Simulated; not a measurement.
Input and command of a plane-wave DFT calculation:

```yaml
crystal:
  lattice:
    - [2.8996016, 0.0, 0.0]
    - [-1.4498008, 2.5111286465, 0.0]
    - [0.0, 0.0, 32.0]
  atoms:
    - { symbol: Ti, position: [0.0, 0.0, 0.5] }
    - { symbol: O, position: [0.3333333333, 0.6666666667, 0.5425345183] }
    - { symbol: O, position: [0.3333333333, 0.6666666667, 0.4574654817] }
  periodic: [true, true, false]
basis:
  ecutwfc: 420
kpoints:
  mp_grid: { grid: [6, 6, 1] }
hamiltonian:
  xc: pbe
  dispersion: d3bj
scf:
  occupations: { method: gaussian, width: 0.1 }
output:
  forces: true
  stress: true
  eigenvalues: true
relax:
  adjacent_minimum: "off"
  f_tol: 0.05
  max_steps: 80
  cell: { stress_2d_tol: 0.02 }
```

```bash
dft run input.yaml --threads 2 --pin off --max-ram 5120MiB --backend cpu --events-out ev --progress --plain --runs-dir out
```

Processor: Arm Neoverse V1, 2 threads, on a host shared with other jobs.

**Question.** How long does it run, and how much memory does it take?

**Answer.** About 16 s on 2 threads of Arm Neoverse V1 (shared host), peak memory 0.41 GiB. It solves 16 bands at 7 k points (the mesh reduced by symmetry) with about 4463 plane waves (on the last cell), in 58 SCF iterations over 8 ionic steps.
